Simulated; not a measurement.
Relaxed sheet of GdSeBr:

```yaml
crystal:
  lattice:
    - [4.16176, 0.00000, 0.00000]
    - [-2.08088, 3.60419, 0.00000]
    - [0.00000, 0.00000, 32.00000]
  periodic: [true, true, false]
  atoms:
    - { symbol: Gd, position: [0.00000, 0.00000, 0.50451] }
    - { symbol: Se, position: [0.33333, 0.66667, 0.54805] }
    - { symbol: Br, position: [0.66667, 0.33333, 0.44744] }
```

These are results of DFT PBE+U+D3(BJ), scalar-relativistic, plane waves, PAW, not measurements. Cutoff 420 eV; k points 6×6×1 on the computed 3-atom cell (Γ-centred); Gaussian smearing, width 0.02 eV; U_eff Gd 6.00 eV on the f shells (Löwdin-orthogonalised atomic orbitals); collinear spin with starting moments 7.7 0.0 0.0 μB. The sheet is isolated along c (Coulomb cut-off).

Atoms relax at each strain; gaps are the least on the k mesh and, where one was run, the band path; stress is positive in compression. Unstrained, the thickness is 3.219 Å; its gap was read on the k mesh alone and doesn't compare with the rows, so it is left out.

Task: How does it respond to strain along x (y held)?

Result: 
```tsv
strain (%)	ΔE (meV/cell)	σxx (N/m)	σyy (N/m)	gap	thickness (Å)
-2	7.1	0.75	0.17	2.70 eV	3.263
+2	6.2	-0.66	-0.16	2.93 eV	3.175
+5	37.8	-1.56	-0.40	2.99 eV	3.109
```

The state reached may not be the lowest one. Spin-orbit coupling is left out, which matters for the bands of heavy elements. The sheet is a generated trial structure of the 1T type, which may not exist.

The stresses at ±2 % give C11 = 35 N/m along the strain and C12 = 8 N/m across it. The energy's curvature, (ΔE₊ + ΔE₋)/(ε²·A) with A = 15.00 Å², gives 36 N/m for C11.

Wall times with 3 atoms in the input, where recorded: PBE+U+D3(BJ) cell relaxation, 19 s; PBE+U+D3(BJ) relaxation (3 runs), 59 to 84 s each. They ran on 4 threads of Arm Neoverse V1. Launch command: `dft run input.yaml --threads 4 --pin off --max-ram 10240MiB --backend cpu --events-out ev --progress --plain --runs-dir out`. The times give a sense of scale, and aren't a controlled comparison. The hosts were shared, so the times are rough. The program was a development build.
